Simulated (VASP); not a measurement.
# TiTe (a cell with a defect) in VASP: single point with PBE

Aim: the single point of TiTe (a cell with a defect) with PBE.

All numbers are computed with VASP 6.6.1; they aren't measurements. Logs are shortened: lines on timing, memory, paths and dates and some standing lists are left out, and cuts for length are marked.

**1. Starting point**

The cell holds a defect, 2 atoms: a = 3.776 Å, b = 3.776 Å, c = 6.541 Å, α = 90.00°, β = 90.00°, γ = 120.01°.

The cell was built by a generator and needn't be a form met in nature.

**2. Single point, PBE**

Input file INCAR:

```
ALGO     = Normal         # electronic algorithm
EDIFF    = 1E-6           # SCF threshold, eV
ENCUT    = 520            # plane-wave cutoff, eV
GGA      = PE             # functional
ISIF     = 2              # what is computed and relaxed
ISMEAR   = 0              # smearing method
LASPH    = T              # aspherical terms in the spheres
LCHARG   = F              # write CHGCAR
LREAL    = F              # projectors in reciprocal space
LWAVE    = F              # write WAVECAR
NBANDS   = 16             # bands
NELM     = 100            # most SCF steps
PREC     = Accurate       # precision mode
SIGMA    = 0.0903         # smearing width, eV
```

Input file KPOINTS:

```
k-points
0
Gamma
  6 6 3
```

Input file POSCAR:

```
TiTe
1.0
    3.7756750000     -0.0003340000      0.0001130000
   -1.8881270000      3.2696670000      0.0000520000
    0.0001960000      0.0002180000      6.5414000000
Ti Te
1 1
Direct
    0.9869930000      0.0367780000      0.0174190000
    0.6987280000      0.3597080000      0.7521440000
```

Potentials or basis: VASP PAW PBE potentials, release 64 (Ti_sv, Te).

Run with:

```console
$ cat potpaw_PBE.64/Ti_sv/POTCAR potpaw_PBE.64/Te/POTCAR > POTCAR
$ mpirun -np 1 vasp_std > vasp.out
```

OUTCAR:

```text
EDIFF = 1E-6
   ENCUT = 520
   GGA = PE
   ISIF = 2
   ISMEAR = 0
   LASPH = T
   LREAL = F
   NELM = 100
   PREC = Accurate

 ion  position               nearest neighbor table
   1  0.987  0.037  0.017-   2 2.65   2 2.82   2 2.91
   2  0.699  0.360  0.752-   1 2.65   1 2.82   1 2.91

  LATTYP: Found a triclinic cell.
 ALAT       =     3.7750994350
 B/A-ratio  =     1.0001524679
 C/A-ratio  =     1.7327755518
 COS(alpha) =     0.0000598885
 COS(beta)  =     0.0000875503
 COS(gamma) =     0.4999229347

  Lattice vectors:

 A1 = (  -1.8875480000,  -3.2693330000,  -0.0001650000)
 A2 = (  -3.7756750000,   0.0003340000,  -0.0001130000)
 A3 = (  -0.0001960000,  -0.0002180000,  -6.5414000000)

Analysis of symmetry for initial positions (statically):
=====================================================================
 Subroutine PRICEL returns:
 Original cell was already a primitive cell.

 Routine SETGRP: Setting up the symmetry group for a
 triclinic supercell.

 Subroutine GETGRP returns: Found  1 space group operations
 (whereof  1 operations were pure point group operations)
 out of a pool of  2 trial point group operations.

The static configuration has the point symmetry C_1 .

Analysis of symmetry for dynamics (positions and initial velocities):
=====================================================================
 Subroutine PRICEL returns:
 Original cell was already a primitive cell.

 Routine SETGRP: Setting up the symmetry group for a
 triclinic supercell.

 Subroutine GETGRP returns: Found  1 space group operations
 (whereof  1 operations were pure point group operations)
 out of a pool of  2 trial point group operations.

The dynamic configuration has the point symmetry C_1 .

 Subroutine INISYM returns: Found  1 space group operations
 (whereof  1 operations are pure point group operations),
 and found     1 'primitive' translations

----------------------------------------------------------------------------------------

                                     Primitive cell

  volume of cell :      80.7508

  direct lattice vectors                    reciprocal lattice vectors
     3.775675000 -0.000334000  0.000113000     0.264866835  0.152952036 -0.000013034
    -1.888127000  3.269667000  0.000052000     0.000027057  0.305857167 -0.000010194
     0.000196000  0.000218000  6.541400000    -0.000004576 -0.000005074  0.152872474

  length of vectors
     3.775675016  3.775678199  6.541400007     0.305857427  0.305857169  0.152872474

  position of ions in fractional coordinates (direct lattice)
     0.986993000  0.036778000  0.017419000
     0.698728000  0.359708000  0.752144000

  ion indices of the primitive-cell ions
   primitive index   ion index
                 1           1
                 2           2

----------------------------------------------------------------------------------------

 KPOINTS: k-points

Automatic generation of k-mesh.
 Grid dimensions read from file:
 generate k-points for:    6    6    3

 Generating k-lattice:

  Cartesian coordinates                     Fractional coordinates (reciprocal lattice)
     0.044144473  0.025492006 -0.000002172     0.166666667 -0.000000000  0.000000000
     0.000004509  0.050976195 -0.000001699     0.000000000  0.166666667 -0.000000000
    -0.000001525 -0.000001691  0.050957491    -0.000000000 -0.000000000  0.333333333

  Length of vectors
     0.050976238  0.050976195  0.050957491

  Shift w.r.t. Gamma in fractional coordinates (k-lattice)
     0.000000000  0.000000000  0.000000000

 Subroutine IBZKPT returns following result:
 ===========================================

 Found     56 irreducible k-points:

 Following reciprocal coordinates:
            Coordinates               Weight
  0.000000  0.000000  0.000000      1.000000
  0.166667 -0.000000 -0.000000      2.000000
 -0.000000 -0.166667  0.000000      2.000000
  0.333333 -0.000000  0.000000      2.000000
 -0.000000 -0.333333  0.000000      2.000000
  0.500000 -0.000000  0.000000      1.000000
[... 16 lines left out ...]
 -0.000000 -0.166667 -0.333333      2.000000
  0.333333 -0.000000  0.333333      2.000000
 [... further k-points ...]
   k-points           NKPTS =     56   k-points in BZ     NKDIM =     56   number of bands    NBANDS=     16
   number of dos      NEDOS =    301   number of ions     NIONS =      2
   total plane-waves  NPLWV =  39200
   dimension x,y,z NGX =    28 NGY =   28 NGZ =   50
   dimension x,y,z NGXF=    56 NGYF=   56 NGZF=  100
   ions per type =               1   1
   NGX,Y,Z   is equivalent  to a cutoff of  12.33, 12.33, 12.71 a.u.
   NGXF,Y,Z  is equivalent  to a cutoff of  24.66, 24.66, 25.41 a.u.
 SYSTEM =  unknown system
   PREC   = accura    normal or accurate (medium, high low for compatibility)
   ISTART =      0    job   : 0-new  1-cont  2-samecut
   ICHARG =      2    charge: 1-file 2-atom 10-const
   ISPIN  =      1    spin polarized calculation?
   LNONCOLLINEAR =      F non collinear calculations
   LSORBIT =      F    spin-orbit coupling
   LASPH  =      T    aspherical Exc in radial PAW
   ENCUT  =  520.0 eV  38.22 Ry    6.18 a.u.   7.02  7.02 12.16*2*pi/ulx,y,z
   NELM   =    100;   NELMIN=  2; NELMDL= -5     # of ELM steps
   EDIFF  = 0.1E-05   stopping-criterion for ELM
   LREAL  =      F    real-space projection
   EDIFFG = 0.1E-04   stopping-criterion for IOM
   NSW    =      0    number of steps for IOM
   IBRION =     -1    ionic relax: 0-MD 1-quasi-New 2-CG
   NFREE  =      0    steps in history (QN), initial steepest desc. (CG)
   ISIF   =      2    stress and relaxation
   ISYM   =      2    0-nonsym 1-usesym 2-fastsym
   POTIM  = 0.5000    time-step for ionic-motion
   TEBEG  =    0.0;   TEEND  =   0.0 temperature during run
   PSTRESS=    0.0 pullay stress
   NELECT =      18.0000    total number of electrons
   NUPDOWN=      -1.0000    fix difference up-down
   EMIN   =  10.00;   EMAX   =-10.00  energy-range for DOS
   EFERMI =   0.00;   METHOD = LEGACY
   ISMEAR =     0;   SIGMA  =   0.09  broadening in eV -4-tet -1-fermi 0-gaus
   EFERMI_NEDOS =   21; number of points for ismear=-14 and -15
   IALGO  =     38    algorithm
   IMIX   =      4    mixing-type and parameters
     AMIX     =   0.40;   BMIX     =  1.00
     AMIX_MAG =   1.60;   BMIX_MAG =  1.00
  volume/ion in A,a.u.               =      40.38       272.47
  Fermi-wavevector in a.u.,A,eV,Ry     =   0.992621  1.875782 13.405771  0.985296
  Thomas-Fermi vector in A             =   2.124446
   LORBIT       =      0    0 simple, 1 ext, 2 COOP (PROOUT), +10 PAW based schemes
   GGA     = PE    functional components
   LHFCALC =     F    Hartree Fock is set to
   AEXX    =    0.0000 exact exchange contribution
   IVDW    =     0    specifies the selected vdW correction
   LEPSILON=     F    determine dielectric tensor
   LRPA    =     F    only Hartree local field effects (RPA)
 non-spin polarized calculation
 Gauss-broadening in eV      SIGMA  =   0.09
  energy-cutoff  :      520.00
  volume of cell :       80.75
 maximum number of plane-waves:      2193
   NGX = 13   NGY = 13   NGZ = 25

 number of electron      17.9999998 magnetization

 Free energy of the ion-electron system (eV)
  ---------------------------------------------------
  ext. energy  EPLUGINS =         0.00000000
  ---------------------------------------------------
  free energy    TOTEN  =       -10.07777650 eV

  energy without entropy =      -10.05385638  energy(sigma->0) =      -10.06581644

 E-fermi :   3.1132     XC(G=0):  -7.7379

 val. band max:        3.1098203131   @ k =  -0.1667  -0.1667   0.3333
 cond. band min:       3.1172489533   @ k =   0.0000   0.1667  -0.3333
 fundamental gap:      0.0074286402
 Fermi energy:         3.1131505028

 k-point     1 :       0.0000    0.0000    0.0000
  band No.  band energies     occupation
      1     -54.4630      2.00000
      2     -30.8162      2.00000
      3     -30.6656      2.00000
      4     -30.6574      2.00000
      5      -8.6610      2.00000
      6      -0.7041      2.00000
[... 8 lines left out ...]
     15       9.1095      0.00000
     16      10.4511      0.00000

 k-point     2 :       0.1667   -0.0000   -0.0000
  band No.  band energies     occupation
      1     -54.4624      2.00000
      2     -30.8149      2.00000
      3     -30.6679      2.00000
      4     -30.6658      2.00000
      5      -8.4183      2.00000
      6      -0.3924      2.00000
[... 8 lines left out ...]
     15       9.8177      0.00000
     16      10.0159      0.00000

 k-point     3 :      -0.0000   -0.1667    0.0000
  band No.  band energies     occupation
      1     -54.4624      2.00000
      2     -30.8148      2.00000
      3     -30.6735      2.00000
      4     -30.6604      2.00000
      5      -8.4186      2.00000
      6      -0.3866      2.00000
[... 8 lines left out ...]
     15       9.7879      0.00000
     16      10.0534      0.00000

 k-point     4 :       0.3333   -0.0000    0.0000
  band No.  band energies     occupation
      1     -54.4612      2.00000
      2     -30.8122      2.00000
      3     -30.6830      2.00000
      4     -30.6718      2.00000
      5      -7.8343      2.00000
      6      -0.5196      2.00000
[... 8 lines left out ...]
     15       7.9591      0.00000
     16       8.8766      0.00000

 k-point     5 :      -0.0000   -0.3333    0.0000
  band No.  band energies     occupation
      1     -54.4611      2.00000
      2     -30.8118      2.00000
      3     -30.6906      2.00000
      4     -30.6651      2.00000
      5      -7.8353      2.00000
      6      -0.5433      2.00000
[... 8 lines left out ...]
     15       7.9849      0.00000
     16       8.8825      0.00000

 k-point     6 :       0.5000   -0.0000    0.0000
  band No.  band energies     occupation
      1     -54.4605      2.00000
      2     -30.8109      2.00000
      3     -30.6915      2.00000
      4     -30.6739      2.00000
      5      -7.4632      2.00000
      6      -1.3821      2.00000
[... 8 lines left out ...]
     15       6.6598      0.00000
     16       7.8373      0.00000
[... 267 lines left out ...]
 k-point    21 :       0.0000    0.0000    0.3333
  band No.  band energies     occupation
      1     -54.4631      2.00000
      2     -30.8162      2.00000
      3     -30.6657      2.00000
      4     -30.6574      2.00000
      5      -8.6533      2.00000
      6      -0.9636      2.00000
[... 8 lines left out ...]
     15       8.0989      0.00000
     16       9.6368      0.00000

 k-point    22 :       0.1667   -0.0000    0.3333
  band No.  band energies     occupation
      1     -54.4624      2.00000
      2     -30.8149      2.00000
      3     -30.6679      2.00000
      4     -30.6658      2.00000
      5      -8.4114      2.00000
      6      -0.6372      2.00000
[... 8 lines left out ...]
     15       8.6307      0.00000
     16      10.0759      0.00000

 k-point    23 :      -0.0000   -0.1667   -0.3333
  band No.  band energies     occupation
      1     -54.4624      2.00000
      2     -30.8148      2.00000
      3     -30.6735      2.00000
      4     -30.6604      2.00000
      5      -8.4118      2.00000
      6      -0.6281      2.00000
[... 8 lines left out ...]
     15       8.5815      0.00000
     16      10.0303      0.00000

 k-point    24 :       0.3333   -0.0000    0.3333
  band No.  band energies     occupation
      1     -54.4612      2.00000
      2     -30.8122      2.00000
      3     -30.6831      2.00000
      4     -30.6718      2.00000
      5      -7.8297      2.00000
      6      -0.5050      2.00000
[... 8 lines left out ...]
     15       7.7694      0.00000
     16       9.1833      0.00000

 [... further k-points ...]

------------------------ aborting loop because EDIFF is reached ----------------------------------------

  FORCE on cell =-STRESS in cart. coord.  units (eV):
  Direction    XX          YY          ZZ          XY          YZ          ZX
  --------------------------------------------------------------------------------------
  -------------------------------------------------------------------------------------
  Total       -1.9955850     -2.1130108     -2.1656814     -0.3343313     -0.2845719      0.8427717
  in kB      -39.5944365    -41.9242834    -42.9693225     -6.6334739     -5.6461958     16.7214474
  external PRESSURE =     -41.4960141 kB  Pullay stress =       0.0000000 kB

 VOLUME and BASIS-vectors are now :
 -----------------------------------------------------------------------------
  energy-cutoff  :      520.00
  volume of cell :       80.75
      direct lattice vectors                 reciprocal lattice vectors
     3.775675000 -0.000334000  0.000113000     0.264866835  0.152952036 -0.000013034
    -1.888127000  3.269667000  0.000052000     0.000027057  0.305857167 -0.000010194
     0.000196000  0.000218000  6.541400000    -0.000004576 -0.000005074  0.152872474

 POSITION                                       TOTAL-FORCE (eV/Angst)
 -----------------------------------------------------------------------------------
      3.65713      0.11993      0.11406         0.495006     -0.164139     -0.648170
      1.95914      1.17606      4.92017        -0.495006      0.164139      0.648170
 -----------------------------------------------------------------------------------
    total drift:                                0.000385      0.000142      0.000283

  FREE ENERGIE OF THE ION-ELECTRON SYSTEM (eV)
  ---------------------------------------------------
  free  energy   TOTEN  =       -10.0777765023 eV

  energy  without entropy=      -10.0538563833  energy(sigma->0) =      -10.06581644
```

Wall time 64 s (1 thread of Intel Xeon 6975P-C (Granite Rapids), shared host); peak memory 0.23 GiB.

Results:

- Free energy: -10.0778 eV
- Pressure: -4.1 GPa
- Largest force: 0.832 eV/Å
- Band gap on the k mesh: none (metal or under the smearing width)

Forces in eV/Å, atoms in the order of the input:
```
Ti   0.495 -0.164 -0.648
Te  -0.495  0.164  0.648
```

Stress tensor (GPa, compression positive):
```
-3.96 -0.66  1.67
-0.66 -4.19 -0.56
 1.67 -0.56 -4.30
```

Levels at points of the mesh, in eV from the Fermi level:
| k point | band 7 | band 8 | band 9 | band 10 | band 11 | band 12 |
| --- | --- | --- | --- | --- | --- | --- |
| (0.00, 0.00, 0.00) | -1.07 | -0.86 | -0.69 | 0.46 | 0.53 | 0.64 |
| (0.50, 0.00, 0.00) | -2.45 | -1.61 | -0.11 | 0.21 | 1.06 | 1.24 |
| (0.00, 0.50, 0.00) | -2.41 | -1.54 | -0.15 | 0.17 | 1.05 | 1.24 |
| (0.50, 0.50, 0.00) | -2.36 | -1.39 | -0.32 | 0.12 | 1.07 | 1.23 |
